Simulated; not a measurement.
All numbers below come from an electronic-structure code, DFT PBE, scalar-relativistic, plane waves, PAW. All cells share a 420 eV cutoff and Γ-centred k meshes spaced at most about 0.3 Å⁻¹ (about 0.25 or finer for metals, 2π included). No spin polarisation.

All energies are static (0 K, no zero-point motion).

Two forms of Zr2GeCl4 were relaxed alike.

A.

```yaml
crystal:
  lattice:
    - [7.84989, 0.00000, 0.00000]
    - [0.00000, 3.32991, 0.00000]
    - [-3.74742, 0.00000, 7.47879]
  atoms:
    - { symbol: Zr, position: [0.61126, 0.50000, 0.08250] }
    - { symbol: Zr, position: [0.63290, 0.00000, 0.46863] }
    - { symbol: Ge, position: [0.65162, 0.00000, 0.83092] }
    - { symbol: Cl, position: [0.37748, 0.50000, 0.45456] }
    - { symbol: Cl, position: [0.89672, 0.50000, 0.65416] }
    - { symbol: Cl, position: [0.37840, 0.00000, 0.10968] }
    - { symbol: Cl, position: [0.85499, 0.00000, 0.30014] }
```

B.

```yaml
crystal:
  lattice:
    - [3.34694, 0.00000, 0.00000]
    - [-1.67347, 2.89854, 0.00000]
    - [0.00000, 0.00000, 17.35336]
  atoms:
    - { symbol: Zr, position: [0.66667, 0.33333, 0.72106] }
    - { symbol: Zr, position: [0.33333, 0.66667, 0.27894] }
    - { symbol: Ge, position: [0.00000, 0.00000, 0.00000] }
    - { symbol: Cl, position: [0.66667, 0.33333, 0.85901] }
    - { symbol: Cl, position: [0.33333, 0.66667, 0.14098] }
    - { symbol: Cl, position: [0.66667, 0.33333, 0.38273] }
    - { symbol: Cl, position: [0.33333, 0.66667, 0.61727] }
```

Problem. Which would you expect to be lower, and how large is the difference?

Solution. A is lower, by 276 meV/atom. A has space group Pm (No. 6), 27.9 Å³/atom and no gap on its mesh; B has space group P-3m1 (No. 164), 24.0 Å³/atom and no gap. The shortest distance is 2.56 Å (Zr–Cl) in A and 2.39 Å (Zr–Cl) in B. In A, around Zr on its first site lie 4 Cl at 2.56–2.57 Å and 2 Ge at 2.81 Å; Ge is surrounded by 3 Zr at 2.81–2.97 Å; around Cl on its first site lie 2 Zr at 2.57 Å; 4 more sites not described. In B, around Zr lie 1 Cl at 2.39 Å and 3 Cl at 2.64 Å; Ge is surrounded by 6 Cl at 3.12 Å and 6 Ge at 3.35 Å; Cl on its first site has 1 Zr at 2.39 Å and 3 Ge at 3.12 Å; 1 more site not described. Both come from invented guesses. The lowest form computed isn't among them: it has space group P3m1 (No. 156), 27.0 Å³/atom and lies 31 meV/atom below the best shown.

No dispersion correction is applied, so the spacing and binding between layers, chains or molecules are poorly described (Pm, P-3m1), and this can change margins and order among such cells. Cells relaxed within their symmetry can be saddle points. Some types were kept out of the candidates beforehand, so the set may lack a known form.
